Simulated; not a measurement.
Level of theory: DFT PBE, scalar-relativistic, plane waves, PAW. Settings: cutoff 420 eV, Γ-centred meshes spaced at most about 0.3 Å⁻¹, and about 0.25 Å⁻¹ or finer for metals (2π included), Gaussian smearing. No spin polarisation in the final relaxations.

All energies are static (0 K, no zero-point motion). All come from trial cells, and lower structures may exist.

Task: Which of these relaxed structures of Ir₂Ru is the lowest in energy?
A.

```xyz
3
Lattice="2.7205 0.0000 0.0000 -1.3603 2.3560 0.0000 0.0000 0.0000 6.6744" Properties=species:S:1:pos:R:3 pbc="T T T"
Ru    0.0000    0.0000    0.0000
Ir    0.0000    1.5707    4.4851
Ir    1.3603    0.7853    2.1893
```

B.

```xyz
6
Lattice="2.7418 0.0000 0.0000 -1.3709 2.3744 0.0000 0.0000 0.0000 13.1583" Properties=species:S:1:pos:R:3 pbc="T T T"
Ru    0.0000    1.5830    3.2896
Ru    1.3709    0.7915    9.8687
Ir    0.0000    1.5830   12.0281
Ir    0.0000    1.5830    7.7094
Ir    1.3709    0.7915    1.1302
Ir    1.3709    0.7915    5.4489
```

Result: A. It has Ru and Ir ordered on fcc sites, space group P-3m1 (No. 164); the next, B, with the 2H molybdenite type, space group P6_3/mmc (No. 194), lies 11 meV/atom higher. Counting all near atoms (those within 1.25 times the shortest distance at each site), the lowest and the next both have Ru 12, Ir 12.

For metals, differences of a few meV/atom aren't resolved. These runs have no spin–orbit coupling, which can matter for Ir. Some candidate types were left out of the draw beforehand, so a known form may be missing.

Of two of the runs behind this (PBE cell relaxation; inputs of 3 to 6 atoms), the shorter took 37 s of wall time and the longer 78 s, on one thread of Intel Xeon 6975P-C (Granite Rapids). Launch command: `dft run input.yaml --threads 1 --pin off --max-ram 2560MiB --backend cpu --events-out ev --progress --plain --runs-dir out`. The hosts were shared, and the program was a development build.
